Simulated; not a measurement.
input.yaml

```yaml
crystal:
  lattice:
    - [0.0, 2.7850764244, 2.7850764244]
    - [2.7850764244, 0.0, 2.7850764244]
    - [2.7850764244, 2.7850764244, 0.0]
  atoms:
    - { symbol: Ir, position: [0.125, 0.125, 0.125] }
    - { symbol: Ir, position: [0.875, 0.875, 0.875] }
hamiltonian:
  xc: pbe
  pseudopotentials:
    kind: paw_fr
    paw:
      Ir: "pseudopotentials/Ir.paw"
basis:
  ecutwfc: 420
  fft_grid_basis: typed
kpoints:
  mp_grid: { grid: [10, 10, 10], shift: [0, 0, 0] }
magnetization:
  noncollinear: true
  spin_orbit: true
scf:
  occupations: { method: fermi_dirac, width: 0.1 }
output:
  write_density: true
  write_potential: true
  elf: true
  volumetric_format: npy
```

Terminal output

```
Engine: dft, x86_64-unknown-linux-gnu
Pseudopotentials: kind: paw_fr
Pseudopotential: Ir, paw_fr, valence charge 17, recommended cutoff 420 eV (normal) 
Functional definition: PBE
  parameter kappa = 0.804
  parameter beta = 0.06672455060314922
  exchange = pbe_x(kappa = kappa, mu = beta*pi^2/3)
  correlation = pbe_c(beta = beta)
non-collinear run that drives no moment, with spin-orbit: no starting moment large enough to seed its density (crystal.atoms[].spin), no starting occupations that ask for one, no magnetisation constraint and no magnetic field, so the semilocal B_xc is pinned to zero
Crystal: 2 atoms, lattice volume = 43.206 Å³
Basis set: ecut = 420 eV, 869 PW (Γ)
Bands: 42, of which v1, the nominal top of the filled ones, is band 34 counted from 1 (33 counted from 0)
Symmetry: 48 space group operations + 48 with time reversal
Magnetic group: BNS 227.129 (UNI 1631), of the structure as read, at distance tolerance 3.5e-5 Å
k-points: 47 of 1000
Projection manifold: j_resolved (fully-relativistic pseudo-atomic orbitals)
Non-local potential: Ir, projectors of the file, l = 0: 3, l = 1: 4, l = 2: 4, l = 3: 2
PAW form: soft (Blöchl's): semilocal exchange-correlation on the pseudo side does not see the compensation charge
PAW one-centre angular grid: Ir, 590 points (default); XC on 64 Gauss nodes
Initial density: superposition of atomic densities (chi_scale 0.1, normalization cell)
Initial wavefunctions: pseudopotential atomic-orbital guess
Functional: x = pbe(κ = 0.804, μ = 0.2195149727645171), c = pbe(β = 0.06672455060314922)
SCF iter   1: F=—  HF=-23932.474849 eV  |F-HF|=—  |Δ(HF+E_count)|=         —  Δρ=4.19e-2  dr2=4.22e-1  dr2_m=0.00e0 (ungated)  ethr=3.10e-3  |M|=0.00e0 ∫|m|=0.00e0 μB  |m|>n=0.0e0 m-floor=0.0e0 τ_xc=0.0e0  β_m=0.30  ⟨swp⟩=6.9  Hψ=4388  notcnv=0
spin=Noncollinear: Kerker preconditioning applied to the charge; magnetization (m_x, m_y, m_z) channels mix plain (no charge-response kernel on spin).
SCF iter   2: F=—  HF=-23932.431752 eV  |F-HF|=—  |Δ(HF+E_count)|=   4.31e-2  Δρ=3.22e-2  dr2=2.56e-1  dr2_m=0.00e0 (ungated)  ethr=1.24e-3  |M|=0.00e0 ∫|m|=0.00e0 μB  |m|>n=0.0e0 m-floor=0.0e0 τ_xc=0.0e0  β_m=0.65  ⟨swp⟩=1.0  Hψ=1175  notcnv=0
SCF iter   3: F=—  HF=-23932.372520 eV  |F-HF|=—  |Δ(HF+E_count)|=   5.92e-2  Δρ=4.41e-3  dr2=1.29e-2  dr2_m=0.00e0 (ungated)  ethr=7.52e-4  |M|=0.00e0 ∫|m|=0.00e0 μB  |m|>n=0.0e0 m-floor=0.0e0 τ_xc=0.0e0  β_m=0.82  ⟨swp⟩=2.5  Hψ=1662  notcnv=0
SCF iter   4: F=—  HF=-23932.370218 eV  |F-HF|=—  |Δ(HF+E_count)|=   2.30e-3  Δρ=2.74e-3  dr2=2.48e-3  dr2_m=0.00e0 (ungated)  ethr=3.80e-5  |M|=0.00e0 ∫|m|=0.00e0 μB  |m|>n=0.0e0 m-floor=0.0e0 τ_xc=0.0e0  β_m=0.78  ⟨swp⟩=2.8  Hψ=1888  notcnv=0
SCF iter   5: F=—  HF=-23932.369895 eV  |F-HF|=—  |Δ(HF+E_count)|=   3.22e-4  Δρ=9.16e-4  dr2=3.61e-4  dr2_m=0.00e0 (ungated)  ethr=7.29e-6  |M|=0.00e0 ∫|m|=0.00e0 μB  |m|>n=0.0e0 m-floor=0.0e0 τ_xc=0.0e0  β_m=0.89  ⟨swp⟩=2.0  Hψ=1672  notcnv=0
SCF iter   6: F=—  HF=-23932.369984 eV  |F-HF|=—  |Δ(HF+E_count)|=   8.84e-5  Δρ=2.14e-4  dr2=2.85e-5  dr2_m=0.00e0 (ungated)  ethr=1.06e-6  |M|=0.00e0 ∫|m|=0.00e0 μB  |m|>n=0.0e0 m-floor=0.0e0 τ_xc=0.0e0  β_m=0.94  ⟨swp⟩=2.5  Hψ=1498  notcnv=0
SCF iter   7: F=—  HF=-23932.370005 eV  |F-HF|=—  |Δ(HF+E_count)|=   2.13e-5  Δρ=3.26e-5  dr2=4.19e-7  dr2_m=0.00e0 (ungated)  ethr=8.38e-8  |M|=0.00e0 ∫|m|=0.00e0 μB  |m|>n=0.0e0 m-floor=0.0e0 τ_xc=0.0e0  β_m=0.97  ⟨swp⟩=2.0  Hψ=1395  notcnv=0
SCF iter   8: F=-23932.370006 eV  HF=-23932.370006 eV  |F-HF|=8.34e-9  |Δ(HF+E_count)|=   8.89e-7  Δρ=2.82e-6  dr2=2.11e-9  dr2_m=0.00e0 (ungated)  ethr=2.94e-10  |M|=0.00e0 ∫|m|=0.00e0 μB  |m|>n=0.0e0 m-floor=0.0e0 τ_xc=0.0e0  ⟨swp⟩=4.4  Hψ=2906  notcnv=0
SCF 1 converged in 8 iterations: F = -23932.370006 eV  dr2 = 2.11e-9
SCF converged after 8 iterations
Magnetization: |M| = 0.0000 μB,  M = (+0.0000, +0.0000, +0.0000) μB
Absolute magnetization: 0.0000 μB (∫|m|)
  site 0: m = (+0.0000, +0.0000, +0.0000) μB, |m| = 0.0000 μB  (R = 0.99 Å)
  site 1: m = (+0.0000, +0.0000, +0.0000) μB, |m| = 0.0000 μB  (R = 0.99 Å)
Free energy (F): -23932.370006 eV
Harris-Foulkes:  -23932.370006 eV  (|F-HF|=8.34e-9)
Internal energy: -23932.295383 eV  (E = F + TS)
E sigma→0 (E₀):  -23932.332694 eV
Entropy (-TS):   -0.074624 eV (-37.312 meV/atom)
Fermi energy:    15.313961 eV
--- Per-component energies (eV) ---
  E_band       = -526.380358
  E_kinetic    = 1236.517081
  E_local      = -3652.133925  (includes V_loc(G=0)·N_el)
  E_nonlocal   = 132.248012
  E_hartree    = 1404.942213
  E_xc         = -531.158339
  E_vxc        = -593.877313  (∫ρ·V_xc dr)
  E_paw        = -18498.198583  (= ΣΔE_a)
  E_vpaw       = -459.019180  (= ΣTr[D̂ρ^β])
  E_aug_tail   = 0.000130  (compensation charges beyond the density's cutoff)
  E_ewald      = -4024.511972
  E_smearing   = -0.074624  (= −TS)
  E_closure    = 0.000000  (closes the sum)
  Σ components = -23932.370006   (vs F -23932.370006, Δ=0.00e0)
--- Band table (eV; the first three rows and the last of 47) ---
  k-point 0: bands = ["-77.4684", "-77.4684", "-77.2631", "-77.2631", "-44.4853", "-44.4853", "-44.0722", "-44.0722", "-31.1669", "-31.1669", "-31.1669", "-31.1669", "-30.3594", "-30.3594", "-30.3594", "-30.3594", "7.3278", "7.3278", "10.1711", "10.1711", "10.1711", "10.1711", "10.4621", "10.4621", "10.4621", "10.4621", "10.7899", "10.7899", "13.5447", "13.5447", "13.5447", "13.5447", "13.6693", "13.6693", "16.1477", "16.1477", "16.1477", "16.1477", "25.9808", "25.9808", "26.1355", "26.1355"]
  k-point 1: bands = ["-77.4647", "-77.4647", "-77.2669", "-77.2669", "-44.4782", "-44.4782", "-44.0803", "-44.0803", "-31.1756", "-31.1756", "-31.1479", "-31.1479", "-30.3784", "-30.3784", "-30.3503", "-30.3503", "7.4981", "7.4981", "10.0412", "10.0412", "10.0792", "10.0792", "10.4740", "10.4740", "10.6374", "10.6374", "10.9268", "10.9268", "13.4113", "13.4113", "13.5421", "13.5421", "13.6222", "13.6222", "16.1337", "16.1337", "16.1413", "16.1413", "24.7636", "24.7636", "25.7926", "25.7926"]
  k-point 2: bands = ["-77.4542", "-77.4542", "-77.2775", "-77.2775", "-44.4582", "-44.4582", "-44.1029", "-44.1029", "-31.1975", "-31.1975", "-31.0932", "-31.0932", "-30.4330", "-30.4330", "-30.3273", "-30.3273", "7.9738", "7.9738", "9.9326", "9.9326", "9.9959", "9.9959", "10.4403", "10.4403", "10.8294", "10.8294", "11.1606", "11.1606", "13.0961", "13.0961", "13.5893", "13.5893", "13.5914", "13.5914", "16.0803", "16.0803", "16.0933", "16.0933", "22.2637", "22.2637", "25.0385", "25.0385"]
  k-point 46: bands = ["-77.3660", "-77.3660", "-77.3660", "-77.3660", "-44.2885", "-44.2885", "-44.2826", "-44.2826", "-31.2247", "-31.2247", "-30.8357", "-30.8357", "-30.6880", "-30.6880", "-30.2978", "-30.2978", "9.4304", "9.4304", "9.5760", "9.5760", "10.3817", "10.3817", "10.5807", "10.5807", "11.7566", "11.7566", "12.2247", "12.2247", "12.3813", "12.3813", "12.6432", "12.6432", "16.1263", "16.1263", "16.3017", "16.3017", "16.9966", "16.9966", "17.0423", "17.0423", "18.1821", "18.1821"]
```

Launched by

```sh
dft run input.yaml --threads 1 --pin off --max-ram 3584MiB --backend cpu --events-out ev --progress --plain --runs-dir out
```

On 1 thread of Intel(R) Xeon(R) Platinum 8259CL CPU @ 2.50GHz (Skylake/Cascade Lake) (shared host) this took about 22 s of wall time and 20 s of CPU time.
